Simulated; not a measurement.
Computed with DFT PBE, scalar-relativistic, plane waves, PAW. All cells share a 420 eV cutoff and Γ-centred k meshes spaced at most about 0.3 Å⁻¹ (about 0.25 or finer for metals, 2π included). No spin polarisation.

These are static total energies at zero pressure.

Two relaxed structures of CsB3C2:

1.

```
Cs B C
1.0
     4.69541    0.00000    0.00000
    -2.34770    4.06634    0.00000
     0.00000    0.00000    5.38120
Cs B C
1 3 2
Direct
  0.00000 0.00000 0.50000
  0.50000 0.00000 0.00000
  0.00000 0.50000 0.00000
  0.50000 0.50000 0.00000
  0.66667 0.33333 0.11447
  0.33333 0.66667 0.88553
```

2.

```
Cs B C
1.0
     5.12893    0.00000    0.00000
     0.00000    2.25150    4.72113
     0.00000   -2.25150    4.72113
Cs B C
1 3 2
Direct
  0.50000 0.95300 0.95300
  0.00000 0.52539 0.52539
  0.00000 0.41282 0.05648
  0.00000 0.05648 0.41282
  0.00000 0.37383 0.37383
  0.00000 0.67848 0.67848
```

Question: Which form is favoured at zero pressure, and by what margin per atom?

Answer: Cell 2 is lower, by 0.41 eV/atom. Cell 1 has space group P-3m1 (No. 164), 17.1 Å³/atom and no gap on its mesh; cell 2 has space group Amm2 (No. 38), 18.2 Å³/atom and a gap of 0.77 eV. The shortest distance is 1.49 Å (B–C) in cell 1 and 1.43 Å (B–C) in cell 2. Cell 2 holds B–B pairs (shortest 1.60 Å); in cell 1 the shortest B–B distance is 2.35 Å. The lower one is the more open, so pressure narrows the difference. Even the lower one lies +0.16 eV/atom against the reference forms of the elements (uncorrected), so neither is stable at this level. In cell 1, around Cs lie 6 C at 3.41 Å and 12 B at 3.57 Å; B is surrounded by 2 C at 1.49 Å, 4 B at 2.35 Å and 4 Cs at 3.57 Å; C is surrounded by 3 B at 1.49 Å, 3 C at 2.98 Å and 3 Cs at 3.41 Å. In cell 2, around Cs lie 12 B at 3.48–3.78 Å, 6 C at 3.49–3.65 Å and 4 C at 4.02 Å; around B on a site of symmetry mm2 lie 2 C at 1.43–1.45 Å, 2 B at 2.45 Å, 2 B at 2.86 Å and 4 Cs at 3.48 Å; C on its first site has 1 B at 1.43 Å, 2 B at 1.54 Å, 3 C at 2.88–2.91 Å and 4 Cs at 3.49 Å; 2 more sites not described. Both come from invented guesses.

Kohn–Sham gaps at this level usually fall short of measured ones. Cells relaxed within their symmetry can be saddle points.
